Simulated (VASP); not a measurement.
# CdS: supercell bands unfolded

CdS, F-43m (no. 216), 16 atoms in the cell. PBE, bands of a supercell unfolded onto the primitive cell; PAW potentials Cd, S (PBE set).

## Input

INCAR.step1:
```
SYSTEM = CdS
PREC     = Accurate       ! precision mode
ENCUT    = 450            ! plane-wave cutoff, eV
EDIFF    = 1E-6           ! SCF threshold, eV
ISMEAR   = 0              ! smearing method
SIGMA    = 0.02           ! smearing width, eV
LASPH    = .True.         ! aspherical terms in the spheres
LREAL    = .False.        ! projectors in reciprocal space
ALGO     = Normal         ! electronic algorithm
NELM     = 120            ! most SCF steps
LWAVE    = .False.        ! write WAVECAR
LCHARG   = .False.        ! write CHGCAR
NBANDS   = 16             ! bands
KPAR     = 2            
GGA      = PE             ! functional
```

INCAR.step2, as INCAR.step1 but for:
```
- LREAL = .False.
- LWAVE = .False.
- NBANDS = 16
- KPAR = 2
+ LREAL = Auto
+ LWAVE = .True.
+ NBANDS = 86
+ NCORE = 4
```

INCAR.step3, as INCAR.step2 but for:
```
- NELM = 120
- LWAVE = .True.
- NCORE = 4
+ NELM = 3
+ ISTART = 1
+ LWAVE = .False.
+ LKPROJ = .True.
+ NPAR = 1
```

KPOINTS.step1:
```
k-points
0
Gamma
  6 6 6
```

KPOINTS.step2:
```
k-points
0
Gamma
  3 3 3
```

POSCAR.prim:
```
CdS
1.0
    0.0000000000      2.9165000000      2.9165000000
    2.9165000000      0.0000000000      2.9165000000
    2.9165000000      2.9165000000      0.0000000000
Cd S
1 1
Direct
    0.0000000000      0.0000000000      0.0000000000
    0.7500000000      0.7500000000      0.7500000000
```

POSCAR.step1:
```
CdS
1.0
    0.0000000000      2.9165000000      2.9165000000
    2.9165000000      0.0000000000      2.9165000000
    2.9165000000      2.9165000000      0.0000000000
Cd S
1 1
Direct
    0.0000000000      0.0000000000      0.0000000000
    0.7500000000      0.7500000000      0.7500000000
```

POSCAR.step2:
```
CdS
1.0
    0.0000000000      5.8330000000      5.8330000000
    5.8330000000      0.0000000000      5.8330000000
    5.8330000000      5.8330000000      0.0000000000
Cd S
8 8
Direct
    0.0000000000      0.0000000000      0.0000000000
    0.0000000000      0.0000000000      0.5000000000
    0.0000000000      0.5000000000      0.0000000000
    0.0000000000      0.5000000000      0.5000000000
    0.5000000000      0.0000000000      0.0000000000
    0.5000000000      0.0000000000      0.5000000000
    0.5000000000      0.5000000000      0.0000000000
    0.5000000000      0.5000000000      0.5000000000
    0.3750000000      0.3750000000      0.3750000000
    0.3750000000      0.3750000000      0.8750000000
    0.3750000000      0.8750000000      0.3750000000
    0.3750000000      0.8750000000      0.8750000000
    0.8750000000      0.3750000000      0.3750000000
    0.8750000000      0.3750000000      0.8750000000
    0.8750000000      0.8750000000      0.3750000000
    0.8750000000      0.8750000000      0.8750000000
```

Commands (each step's output is kept before the next begins):
```
cat potpaw_PBE.64/Cd/POTCAR potpaw_PBE.64/S/POTCAR > POTCAR
cp INCAR.step1 INCAR
cp KPOINTS.step1 KPOINTS
cp POSCAR.step1 POSCAR
mpirun -np 4 vasp_std > vasp.out
rm WAVECAR CHG
cp INCAR.step2 INCAR
cp KPOINTS.step2 KPOINTS
cp POSCAR.step2 POSCAR
mpirun -np 4 vasp_std > vasp.out
cp INCAR.step3 INCAR
mpirun -np 1 vasp_std > vasp.out
```

## Result

- Gap after unfolding (eV): 1.15
- Smallest direct gap after unfolding (eV): 1.15
- Mean change of the direct gaps against the primitive cell (eV): 0.000

Levels next to the gap by k point of the primitive cell, with the weight of each level there (of the pseudo-orbitals, which aren't normalised, so it needn't be 1 for a state of one k point):

| k point | Highest filled (eV) | Weight | Lowest empty (eV) | Weight | Gap there in the primitive cell (eV) |
|---|---|---|---|---|---|
| (0, 0, 0) | 1.32 | 0.96 | 2.47 | 1.20 | 1.15 |
| (0.167, 0, 0) | 1.11 | 0.97 | 3.63 | 1.15 | 2.52 |
| (0.167, 0.167, 0) | 0.78 | 0.97 | 4.10 | 1.14 | 3.32 |
| (-0.333, 0, 0) | 0.74 | 0.98 | 4.30 | 1.14 |  |
| (-0.167, 0.167, 0) | 0.99 | 0.97 | 4.65 | 1.15 | 3.67 |
| (-0.5, 0, 0) | 0.57 | 0.99 | 4.33 | 1.13 | 3.77 |
| (0.333, 0.167, 0) | 0.36 | 0.98 | 4.98 | 1.12 | 4.62 |
| (-0.333, 0.167, 0) | 0.55 | 0.98 | 5.25 | 1.13 | 4.69 |
| (0.167, -0.5, 0) | 0.26 | 0.99 | 5.22 | 1.11 |  |
| (-0.333, -0.333, 0) | -0.15 | 1.00 | 5.17 | 1.04 |  |
| (-0.5, -0.5, 0) | -0.56 | 1.01 | 4.87 | 0.99 | 5.43 |
| (-0.333, -0.5, 0) | -0.30 | 1.01 | 5.38 | 1.02 |  |
| (0.333, -0.333, 0) | 0.02 | 1.00 | 5.76 | 1.06 |  |
| (0.333, 0.167, -0.5) | 0.07 | 0.99 | 5.93 | 1.11 |  |
| (-0.167, 0.167, -0.5) | -0.23 | 0.99 | 6.24 | 1.11 |  |
| (-0.333, 0.167, -0.5) | -0.80 | 0.98 | 6.04 | 0.99 |  |

Limits: spin-orbit coupling is left out, which changes bands, gaps and masses where heavy elements take part.

VASP 6.6.1 took 85 s on 4 cores (Intel Xeon 6975P-C (Granite Rapids)), a shared host.
